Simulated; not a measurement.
PdPt3S8: rattling a relaxed structure

The structure comes from a generated guess, relaxed at this level; another structure or a mixture of phases may lie lower.

Method: DFT PBE, scalar-relativistic, plane waves, PAW. Cutoff 420 eV; k points 6×6×4 on the computed 12-atom cell (Γ-centred); Gaussian smearing, width 0.02 eV; no spin polarisation.

The cell below (12 atoms, space group P-1 (No. 2)) is relaxed within its symmetry.

```
Pd Pt S
1.0
     5.47671    0.00127    0.00403
     0.00179    5.56522    0.01000
     0.04663    0.05422    9.31639
Pd Pt S
1 3 8
Direct
  0.00000 0.00000 0.00000
  0.50000 0.00000 0.50000
  0.50000 0.50000 0.00000
  0.00000 0.50000 0.50000
  0.89262 0.88681 0.43157
  0.60526 0.11445 0.93126
  0.39130 0.61319 0.56839
  0.10720 0.38751 0.06802
  0.10738 0.11319 0.56843
  0.39474 0.88555 0.06874
  0.60870 0.38681 0.43161
  0.89280 0.61249 0.93198
```

For the test it was strained at random (σ = 1.5 % a component), the atoms were moved at random (σ = 0.05 Å), and all was relaxed again on a coarse 4×4×2 mesh (in the run’s order of axes) with 0.10 eV smearing, with no symmetry imposed.

No dispersion correction is applied, so the spacing and binding between layers, chains or molecules are poorly described. These runs have no spin–orbit coupling, which can matter for Pt.

Problem. What happens?

Solution. It returns, within 1 meV/atom of the unmoved cell on that mesh and with the same symmetry when read at 0.1 Å (P1 at 0.01 Å, so small strains and shifts remain). So it is stable against the distortions that fit this cell and that this random move excites. Modes that don't fit the cell aren't tested.

Wall-clock times with 12 atoms in the input, where recorded: PBE single point, 3.4 s; PBE cell relaxation (2 runs), 28 to 73 s each. They ran on 4 threads of Intel Xeon 6975P-C (Granite Rapids). Launch command: `dft run input.yaml --threads 4 --pin off --max-ram 8192MiB --backend cpu --events-out ev --progress --plain --runs-dir out`. The times give a sense of scale, and aren't a controlled comparison. The hosts were shared with other jobs. The program was a development build.
